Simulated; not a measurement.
Notes on YbMg$_{2}$Bi$_{2}$

```yaml
crystal:
  lattice:
    - [2.20972, 3.87513, 0.15061]
    - [-2.32626, 3.94241, -0.02497]
    - [0.28404, 0.11736, 7.63113]
  atoms:
    - { symbol: Mg, position: [0.97013, 0.03078, 0.99188] }
    - { symbol: Bi, position: [0.68931, 0.66028, 0.26114] }
    - { symbol: Bi, position: [0.34783, 0.30845, 0.75733] }
    - { symbol: Mg, position: [0.68700, 0.67913, 0.65144] }
    - { symbol: Yb, position: [0.31032, 0.34415, 0.39041] }
```

Level: PBE, collinear spin; 420 eV; 5×5×3 (shifted by 0.5, 0.5, 0 steps) mesh; gaussian occupations (width 0.094 eV); the program, fixed geometry.

The state carries no moments; the state need not be the lowest.

**Question.** Is there a gap?

**Answer.** Counting bands on this mesh leaves a gap of 0.11 eV, but it is narrow, so a finer mesh and a narrower smearing would have to settle it.

**Question.** What do density and ELF say about some of the short contacts?

**Answer.** Bi–Mg at 2.59 Å: least valence density 0.25 e/Å³ and ELF 0.17 there. Bi–Yb at 2.68 Å: least valence density 0.41 e/Å³ and ELF 0.25 there. Mg–Yb at 3.01 Å: least valence density 0.13 e/Å³ and ELF 0.25 there. These are pseudo-fields; inside the PAW spheres they differ from the all-electron ones.

**Question.** Is the cell too large or too small?

**Answer.** The pressure is 11.3 GPa (compression positive), so with the atoms held at these fractions the cell would first expand; the forces are large, so a full relaxation may end otherwise. The principal stresses 7.9, 9.9, 16.3 GPa differ, so its shape would change too.

**Question.** Give the Bader charges.

**Answer.** Bader charges in e: Yb +1.10, Mg +1.41, Bi -2.12 to -1.79. In the mean Mg gives up most and Bi takes most.

**Question.** Which atom feels the largest force, and which way?

**Answer.** The largest is on Bi3: 2.84 eV/Å, components (-0.80, 0.76, 2.62). It makes 128° with the line to a nearest neighbour, Mg4 at 2.59 Å.

**Question.** Is it stable against the elements?

**Answer.** 0.01 eV an atom against the elements' usual phases (free molecules for gases, crystals otherwise, with no correction for O₂ or N₂), too near zero to call. Relaxing would lower it.

Origin: a cell with a point defect, so it need not be a known compound. Caveats: the input typed no starting moments; the k mesh is coarse if the cell is a metal; atoms or cell far from equilibrium; the gap is not wide against the smearing; f levels without a U or exact exchange are poorly placed.

Run time: the run behind this (5 atoms in its input) took 60 s on one thread (processor not recorded). The command was `dft run input.yaml --threads 1 --pin off --max-ram 2560MiB --backend cpu --events-out ev --progress --plain --runs-dir out`. The program was a development build.
